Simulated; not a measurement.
Level of theory: DFT PBE, scalar-relativistic, plane waves, PAW. Cutoff 420 eV, Γ-centred meshes of about 0.25 Å⁻¹ or finer for metals and 0.3 Å⁻¹ for insulators (2π included), Gaussian smearing. No spin polarisation.

These are static total energies at zero pressure.

Two relaxed structures of CsCd2:

A.

```
Cs Cd
1.0
    -2.19624    2.19624    6.73207
     2.19624   -2.19624    6.73207
     2.19624    2.19624   -6.73207
Cs Cd
1 2
Direct
  0.00000 0.00000 0.00000
  0.25000 0.75000 0.50000
  0.75000 0.25000 0.50000
```

B.

```
Cs Cd
1.0
     5.20049    0.00000    0.00000
    -2.60025    4.50376    0.00000
     0.00000    0.00000    5.61561
Cs Cd
1 2
Cartesian
  0.0000 0.0000 0.0000
  0.0000 3.0025 2.8078
  2.6002 1.5013 2.8078
```

Question: Which is lower in energy, and by how much?

Answer: B is lower, by 61 meV/atom. A has space group I4/mmm (No. 139), 43.3 Å³/atom and no gap on its mesh; B has the AlB2 type, space group P6/mmm (No. 191), 43.8 Å³/atom and no gap. Counting all near atoms (those within 1.25 times the shortest distance at each site), A has Cs 12, Cd 4 and B has Cs 12, Cd 3. Both come from trial cells of a structure search.

With atoms moved at random, B came back. A had no clear such test and can be a saddle point.

Wall time of the runs, where recorded: PBE cell relaxation (2 runs, 3 atoms), 2.5 to 4 min each on one thread; PBE phonon run, 12 min on 3 threads. They ran on AMD EPYC (Zen 3). This isn't a like-for-like benchmark. The hosts were shared, so the times are rough. The program was a development build.
